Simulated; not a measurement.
All numbers below come from DFT PBE, scalar-relativistic, plane waves, PAW. All cells share a 420 eV cutoff and Γ-centred k meshes spaced at most about 0.3 Å⁻¹ (about 0.25 or finer for metals, 2π included). No spin polarisation in the final relaxations.

All energies are static (0 K, no zero-point motion). All come from trial cells, and lower structures may exist.

Task: Which of these relaxed structures of BeTeS is the lowest in energy?
A.

```cif
data_structure
_symmetry_space_group_name_H-M 'P4/mmm'
_symmetry_Int_Tables_number 123
_cell_length_a 4.7760
_cell_length_b 4.7760
_cell_length_c 3.7020
_cell_angle_alpha 90.000
_cell_angle_beta 90.000
_cell_angle_gamma 90.000
_cell_volume 84.44
loop_
_atom_site_label
_atom_site_type_symbol
_atom_site_symmetry_multiplicity
_atom_site_Wyckoff_symbol
_atom_site_fract_x
_atom_site_fract_y
_atom_site_fract_z
_atom_site_occupancy
Be1 Be 1 a 0.00000 0.00000 0.00000 1
Te1 Te 1 d 0.50000 0.50000 0.50000 1
S1 S 1 b 0.00000 0.00000 0.50000 1
```

B.

```cif
data_structure
_symmetry_space_group_name_H-M 'P-6m2'
_symmetry_Int_Tables_number 187
_cell_length_a 4.0981
_cell_length_b 4.0981
_cell_length_c 4.2870
_cell_angle_alpha 90.000
_cell_angle_beta 90.000
_cell_angle_gamma 120.000
_cell_volume 62.35
loop_
_atom_site_label
_atom_site_type_symbol
_atom_site_symmetry_multiplicity
_atom_site_Wyckoff_symbol
_atom_site_fract_x
_atom_site_fract_y
_atom_site_fract_z
_atom_site_occupancy
Be1 Be 1 f 0.66667 0.33333 0.50000 1
Te1 Te 1 d 0.33333 0.66667 0.50000 1
S1 S 1 a 0.00000 0.00000 0.00000 1
```

C.

```cif
data_structure
_symmetry_space_group_name_H-M 'P4/nmm:1'
_symmetry_Int_Tables_number 129
_cell_length_a 3.8183
_cell_length_b 3.8183
_cell_length_c 11.3660
_cell_angle_alpha 90.000
_cell_angle_beta 90.000
_cell_angle_gamma 90.000
_cell_volume 165.71
loop_
_atom_site_label
_atom_site_type_symbol
_atom_site_symmetry_multiplicity
_atom_site_Wyckoff_symbol
_atom_site_fract_x
_atom_site_fract_y
_atom_site_fract_z
_atom_site_occupancy
Be1 Be 2 a 0.50000 0.50000 0.00000 1
Te1 Te 2 c 0.00000 0.50000 0.45157 1
S1 S 2 c 0.00000 0.50000 0.90477 1
```

D.

```cif
data_structure
_symmetry_space_group_name_H-M 'P4/nmm:1'
_symmetry_Int_Tables_number 129
_cell_length_a 3.9469
_cell_length_b 3.9469
_cell_length_c 11.2472
_cell_angle_alpha 90.000
_cell_angle_beta 90.000
_cell_angle_gamma 90.000
_cell_volume 175.21
loop_
_atom_site_label
_atom_site_type_symbol
_atom_site_symmetry_multiplicity
_atom_site_Wyckoff_symbol
_atom_site_fract_x
_atom_site_fract_y
_atom_site_fract_z
_atom_site_occupancy
Be1 Be 2 c 0.00000 0.50000 0.43676 1
Te1 Te 2 a 0.00000 0.00000 0.00000 1
S1 S 2 c 0.00000 0.50000 0.60976 1
```

Result: C. It has space group P4/nmm (No. 129); the next, D, with space group P4/nmm (No. 129), lies 0.65 eV/atom higher. Counting S or Te atoms around Be (for each partner element, those within 1.25 times its shortest distance or 1.15 times the sum of covalent radii, where it is the nearest in units of that sum or under 1.3), the lowest has Be 4 and the next has Be 1. The lowest and the next both hold Te–Te nets.

Weakly bound directions are ill-defined at this level, which has no dispersion term (P4/nmm at 27.6 Å³/atom, P4/nmm at 29.2 Å³/atom, P4/mmm, P-6m2), and this can change margins and order among such cells. These runs have no spin–orbit coupling, which can matter for Te. Cells relaxed within their symmetry can be saddle points. Some structure types and database cells were kept out of the candidates from the start, so a known form may be missing.

Time and hardware: 4 of the runs behind this (PBE cell relaxation; inputs of 3 to 6 atoms) needed 55 s to 3.5 min of wall time each, on one thread of Arm Neoverse V1. Launch command: `dft run input.yaml --threads 1 --pin off --max-ram 2560MiB --backend cpu --events-out ev --progress --plain --runs-dir out`. The hosts were shared with other jobs. The program was a development build.
